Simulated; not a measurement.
Computed with an electronic-structure code, DFT PBE, scalar-relativistic, plane waves, PAW. All cells share a 420 eV cutoff and Γ-centred k meshes spaced at most about 0.3 Å⁻¹ (about 0.25 or finer for metals, 2π included). Spin is collinear in cells that carry moments; the others ran without spin or lost their moments.

Temperature and zero-point effects are left out.

Question: Which of these relaxed structures of Cr2PbO3 is the lowest in energy?
A.
(no moments)
```
Cr Pb O
1.0
     3.72921    0.00000    0.00000
     0.00000    3.72921    0.00000
     0.00000    0.00000    6.31595
Cr Pb O
2 1 3
Cartesian
  1.8646 1.8646 1.0500
  0.0000 0.0000 0.5574
  0.0000 0.0000 3.3565
  1.8646 0.0000 0.3156
  0.0000 1.8646 0.3156
  1.8646 1.8646 2.8837
```

B.
(opposed moments near 2.4 μB)
```
Cr Pb O
1.0
     3.88699    0.00000    0.00000
     0.00000    3.88699    0.00000
     0.00000    0.00000    5.96110
Cr Pb O
2 1 3
Cartesian
  1.9435 1.9435 0.9192
  0.0000 0.0000 0.2032
  0.0000 0.0000 3.2178
  1.9435 0.0000 0.4464
  0.0000 1.9435 0.4464
  1.9435 1.9435 2.7695
```

C.
(parallel moments up to 2.1 μB)
```
Cr Pb O
1.0
     2.87510    0.00000    0.00000
     0.00000    2.87510    0.00000
     0.00000    0.00000   11.34615
Cr Pb O
2 1 3
Direct
  0.00000 0.00000 0.84447
  0.00000 0.00000 0.15554
  0.50000 0.50000 0.50000
  0.50000 0.50000 0.81231
  0.50000 0.50000 0.18769
  0.00000 0.00000 0.00000
```

Answer: B. The next of these, C, lies 166 meV/atom higher. Forms: B P4mm; C P4/mmm; A P4mm. Counting O atoms around Cr and Pb (those within 1.25 times the shortest such distance or 1.15 times the sum of covalent radii; a plus sign parts nearer from farther groups; the shortest distance is added where it is long for a bond; a slash parts the counts of unlike sites): B has Cr 4/5, Pb 4+4 from 2.8 Å; C has Cr 1+4, Pb 2 from 3.5 Å; A has Cr 4/1+4, Pb 4 from 2.7 Å. All come from invented guesses.

Weakly bound directions are ill-defined at this level, which has no dispersion term (P4/mmm), and this can change margins and order among such cells. Spin–orbit coupling, which can matter for Pb, is left out. In such compounds of Cr a zero gap at this level may well be an artefact, since no Hubbard U is applied. The magnetic state reached may not be the lowest. Cells relaxed within their symmetry can be saddle points. Some candidate types were left out of the draw beforehand, so a known form may be missing.
